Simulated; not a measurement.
## Hf₂SnSe₆ (C2/m) at 2 levels of theory

One geometry, relaxed with PBE; plane waves with PAW potentials, scalar-relativistic. No spin polarisation. Gaps are the least over mesh and band path; pressure is positive in compression.

```cif
data_structure
_symmetry_space_group_name_H-M 'P 1'
_symmetry_Int_Tables_number 1
_cell_length_a 10.1562
_cell_length_b 10.1562
_cell_length_c 7.1538
_cell_angle_alpha 90.880
_cell_angle_beta 90.880
_cell_angle_gamma 21.572
_cell_volume 271.27
loop_
_atom_site_label
_atom_site_type_symbol
_atom_site_fract_x
_atom_site_fract_y
_atom_site_fract_z
_atom_site_occupancy
Hf1 Hf 0.16962 0.16962 0.97454 1
Hf2 Hf 0.83038 0.83038 0.02546 1
Sn1 Sn 0.50000 0.50000 0.00000 1
Se1 Se 0.71738 0.71738 0.21337 1
Se2 Se 0.38750 0.38750 0.23524 1
Se3 Se 0.06122 0.06122 0.21190 1
Se4 Se 0.61250 0.61250 0.76476 1
Se5 Se 0.28262 0.28262 0.78663 1
Se6 Se 0.93878 0.93878 0.78810 1
```

```csv
level,cutoff (eV),k mesh,gap (eV),pressure (GPa)
PBE,420,10×10×6,0.41,0.0
```

What comes out on the same cell with PBEsol?

```
 level  cutoff (eV)   k mesh  gap (eV)  pressure (GPa)
PBEsol          420  10×10×6      0.35            -2.4
```

Spin-orbit coupling matters for the bands of heavy elements and is left out. The cell holds layers, chains or molecules and no dispersion correction was added, so their binding is poorly described.

The cell was found from a structure generator's guess, not taken from experiment.

Wall-clock times with 9 atoms in the input, where recorded: PBEsol single point, 9.8 min; PBE single point, 11 min; PBE cell relaxation, 20 min. They ran on 4 threads of Intel Xeon at 2.5 GHz (Skylake/Cascade Lake). The times give a sense of scale, and aren't a controlled comparison. The hosts were shared, and the program was a development build.
